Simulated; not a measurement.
Gradients around a point defect in TiO2 with arsenic replacing O

Defect: arsenic replacing O, cell charge -1, 48 atoms; a supercell of TiO2 (anatase type, I4_1/amd) built from an entry of the Crystallography Open Database (COD), with the ions relaxed around the defect (PBE).

```cif
data_Ti16AsO31
_symmetry_space_group_name_H-M 'Imm2'
_symmetry_Int_Tables_number 44
_cell_length_a 7.5684
_cell_length_b 7.5684
_cell_length_c 19.0292
_cell_angle_alpha 90.000
_cell_angle_beta 90.000
_cell_angle_gamma 90.000
loop_
_atom_site_label
_atom_site_type_symbol
_atom_site_symmetry_multiplicity
_atom_site_Wyckoff_symbol
_atom_site_fract_x
_atom_site_fract_y
_atom_site_fract_z
Ti1 Ti 2 a 0.0000 0.0000 0.0003
Ti2 Ti 8 e 0.7532 0.2448 0.7519
Ti4 Ti 2 b 0.0000 0.5000 0.9991
Ti6 Ti 2 b 0.5000 0.0000 0.9894
Ti7 Ti 2 a 0.0000 0.0000 0.4986
Ti9 Ti 4 c 0.7093 0.0000 0.1350
Ti10 Ti 4 d 0.5000 0.2546 0.8723
Ti12 Ti 4 c 0.7475 0.5000 0.1253
Ti13 Ti 4 d 0.5000 0.7472 0.3765
As As 2 a 0.0000 0.0000 0.1263
O18 O 8 e 0.7503 0.2530 0.8546
O20 O 2 b 0.0000 0.5000 0.1052
O22 O 2 b 0.5000 0.0000 0.0892
O23 O 2 a 0.0000 0.0000 0.6012
O25 O 4 c 0.7075 0.0000 0.2350
O26 O 4 d 0.5000 0.2540 0.9748
O28 O 4 c 0.7788 0.5000 0.2316
O29 O 4 d 0.5000 0.7538 0.4781
O33 O 4 c 0.7473 0.0000 0.0111
O34 O 4 d 0.5000 0.2726 0.7682
O36 O 4 c 0.7505 0.5000 0.0211
O37 O 4 d 0.5000 0.7185 0.2720
O41 O 2 a 0.0000 0.0000 0.3928
O42 O 8 e 0.7179 0.2564 0.1494
O44 O 2 b 0.0000 0.5000 0.3863
O46 O 2 b 0.5000 0.0000 0.3938
O47 O 2 a 0.0000 0.0000 0.8925
```

One atom of each set is listed; the run and its k-mesh use a cell of 48 atoms with edges of 10.92, 10.92, 10.92 Å.

The numbers come from a DFT calculation (r2SCAN, plane waves and PAW, scalar-relativistic, 500 eV cutoff, Γ-centred 4×4×4 k-points, Fermi–Dirac smearing 0.01 eV, cell charge -1).

Conventions: |V_zz| ≥ |V_yy| ≥ |V_xx|, η = (V_xx − V_yy)/V_zz, C_Q = eQV_zz/h.

Moments used: Q(75As) = 311.0 mb; Q(47Ti) = 302.0 mb; Q(17O) = -25.58 mb.

The last gradient column comes from a run on the pure host: its own cell of 6 atoms at the same lattice, r2SCAN, 12×12×12 k-points, ions relaxed with PBE. Small differences can come from the two k-meshes.

Q: What gradients do the nuclei at and around the defect feel?

A: The run is not spin-polarised.

| site | atoms alike | distance (Å) | V_zz (10²¹ V/m²) | η | C_Q (MHz) | V_zz (η) in the pure host |
| --- | --- | --- | --- | --- | --- | --- |
| As | 1 | 0.00 | 17.93 | 0.17 | 135 | O 1.92 (0.65) |
| Ti9 | 2 | 2.21 | -8.26 | 0.76 | -60.3 | 1.26 (0.00) |
| Ti1 | 1 | 2.40 | -4.39 | 0.39 | -32.1 | 1.26 (0.00) |
| O33 | 2 | 2.91 | -1.71 | 0.83 | 1.06 | 1.92 (0.65) |
| O42 | 4 | 2.92 | 2.05 | 0.68 | -1.27 | 1.92 (0.65) |
| O25 | 2 | 3.03 | 2.46 | 0.59 | -1.52 | 1.92 (0.65) |
| O34 | 2 | 3.20 | -1.97 | 0.87 | 1.22 | 1.92 (0.65) |
| O29 | 2 | 3.41 | 1.82 | 0.56 | -1.12 | 1.92 (0.65) |
| Ti2 | 4 | 3.62 | 1.87 | 0.35 | 13.6 | 1.26 (0.00) |
| Ti7 | 1 | 5.88 | -1.62 | 0.17 | -11.8 | 1.26 (0.00) |
| O44 | 1 | 5.93 | 2.54 | 0.85 | -1.57 | 1.92 (0.65) |

The nearest sites are listed, then the nearest (where missing) and the farthest of each element: 11 of 27 sites, with |V_zz| up to 2.87 on the others.

Against the pure host, among the host's own atoms, the gradient tensor moves most on Ti9 at 2.21 Å, by 8.05 along its most changed direction (V_zz from 1.26 to -8.26, now along another axis); on O44, the farthest listed (5.93 Å), it moves by 0.76. On Ti9, Ti1, O33, O34, Ti2 and Ti7 the largest value lies along another axis than in the host, so the two V_zz can't be compared directly.

The impurity has 3 Ti at 2.21–2.40 Å. It stands 0.4 Å off the host's site.

The defect repeats with the cell of 48 atoms, so it feels its images. Ti7 and O44 lie about as near to a second image as to the first, so V_zz and η there (zeros too) aren't those beside a lone defect. The relaxation keeps the site symmetry mm2 of the start, so the impurity can move only along its axis; a start off the site could end lower. A uniform background compensates the cell's charge. With a gap of 0.4 eV on this mesh, small gradients can still move by 0.1 × 10²¹ V/m² or more as the k-mesh gets denser. Where η is near 1 the sign of V_zz means little. At these positions the forces reach 0.2 eV/Å with r2SCAN.

Hardware: 4 threads of AMD EPYC 9R45 96-Core Processor (Zen 5) (x86_64; 16 cores open to the job, memory cap 8.0 GiB, no GPU), a shared host with a load of 0.2 a core. Wall time 63 s, CPU time 4.1 min, peak memory 5.4 GiB.
